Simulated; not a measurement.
# Formation energy of SrC2 (CaC2 type)

```
CELL_PARAMETERS angstrom
-2.05014 2.05014 3.40265
2.05014 -2.05014 3.40265
2.05014 2.05014 -3.40265
ATOMIC_POSITIONS crystal
Sr 0.00000 0.00000 0.00000
C 0.40796 0.40796 0.00000
C 0.59204 0.59204 0.00000
```

The cell comes from a relaxation on PAW files under the same functional, begun from a prototype that needn't be the stable phase.

Level of theory: DFT with r²SCAN, scalar-relativistic, in the program; a Γ-centred 11×11×11 k mesh, Fermi–Dirac smearing of 0.05 eV, no spin polarisation. LAPW: all electrons, basis error target 0.5 meV/atom; PAW: frozen-core files, cutoff 500 eV; crystal datasets: all electrons, by PAW datasets that the program makes for each cell.

The elements are taken as C graphite, Sr fcc, each relaxed on PAW files under the same functional and computed by the same method as the compound; zero-point and thermal terms are left out. The functional lacks long-range dispersion, which matters for the layered or molecular reference states.

The PAW files were made under PBE.

Problem. What is the formation energy by LAPW, and how far do the other methods lie from it?

Solution. -0.138 eV/atom; PAW -2.0 meV/atom; crystal datasets -0.4 meV/atom. The compound is bound against these elements; other compounds of the system weren't compared.

Problem. Give the LAPW value for one formula unit in kJ/mol.

Solution. -0.138 eV/atom × 3 atoms × 96.485 kJ/(mol·eV) = -39.9 kJ/mol, at zero temperature and without zero-point motion.

Timing: 3 timed runs behind this (inputs of 3 atoms) needed 46 s to 4.1 min of wall time each, on one thread of Arm Neoverse V2. Launch command: `dft run input.yaml --threads 1 --pin off --max-ram 3072MiB --backend cpu --events-out ev --progress --plain --runs-dir out`. The hosts were shared with other jobs. The program was a development build.
